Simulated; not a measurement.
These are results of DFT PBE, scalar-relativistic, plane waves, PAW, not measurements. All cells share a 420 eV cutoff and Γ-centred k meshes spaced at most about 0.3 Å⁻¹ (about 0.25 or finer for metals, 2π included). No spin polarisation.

Each guess is relaxed in cell and atoms at zero pressure, on a coarse mesh first where it starts far from rest and then on a converged one. The steps can't lower the symmetry of the start, but it can rise. Energies are static (0 K, no zero-point motion).

Two unrelaxed guesses for TiH₆:

Guess 1.

```
CELL_PARAMETERS angstrom
3.27212 0.00000 0.00000
-1.63606 2.83374 0.00000
0.00000 0.00000 5.92733
ATOMIC_POSITIONS crystal
Ti 0.00000 0.00000 0.50000
H 0.50000 0.00000 0.50000
H 0.00000 0.50000 0.50000
H 0.50000 0.50000 0.50000
H 0.50000 0.00000 0.00000
H 0.00000 0.50000 0.00000
H 0.50000 0.50000 0.00000
```

Guess 2.

```
CELL_PARAMETERS angstrom
0.00000 2.92754 2.92754
2.92754 0.00000 2.92754
2.92754 2.92754 0.00000
ATOMIC_POSITIONS crystal
Ti 0.50000 0.50000 0.50000
H 0.50000 0.00000 0.00000
H 0.00000 0.50000 0.50000
H 0.00000 0.50000 0.00000
H 0.50000 0.00000 0.50000
H 0.00000 0.00000 0.50000
H 0.50000 0.50000 0.00000
```

Question: Where do they end, and which end is lower?

Answer: Guess 1 ends lower, by 42 meV/atom. Guess 1: P6/mmm at 7.9 Å³/atom → P6/mmm at 4.8 Å³/atom; Guess 2: Fm-3m at 7.2 Å³/atom → Fm-3m at 5.5 Å³/atom. Counting H atoms around Ti (those within 1.25 times the shortest such distance or 1.15 times the sum of covalent radii, 1.27 where that leaves under three; a plus sign parts nearer from farther groups), the end of guess 1 has Ti 6+12 and the end of guess 2 has Ti 12. End of guess 1. Conventional cell: a = 3.787 Å, c = 2.706 Å. Ti is surrounded by 6 H at 1.89 Å, 12 H at 2.33 Å and 2 Ti at 2.71 Å; H on its first site is surrounded by 2 H at 1.35 Å, 2 Ti at 1.89 Å and 4 H at 1.89 Å; around H on its second site lie 2 H at 1.35 Å (long against the sum of covalent radii). End of guess 2. Conventional cell: a = 5.363 Å. Ti is surrounded by 12 H at 1.90 Å; H is surrounded by 2 Ti at 1.90 Å and 8 H at 1.90 Å.

Ends held by symmetry can be saddle points. Even the lowest of the cells shown lies +0.39 eV/atom against the elements. With hydrogen, zero-point motion can shift such differences by 10 meV/atom or more. Some candidate types were left out of the draw beforehand, so a known form may be missing.
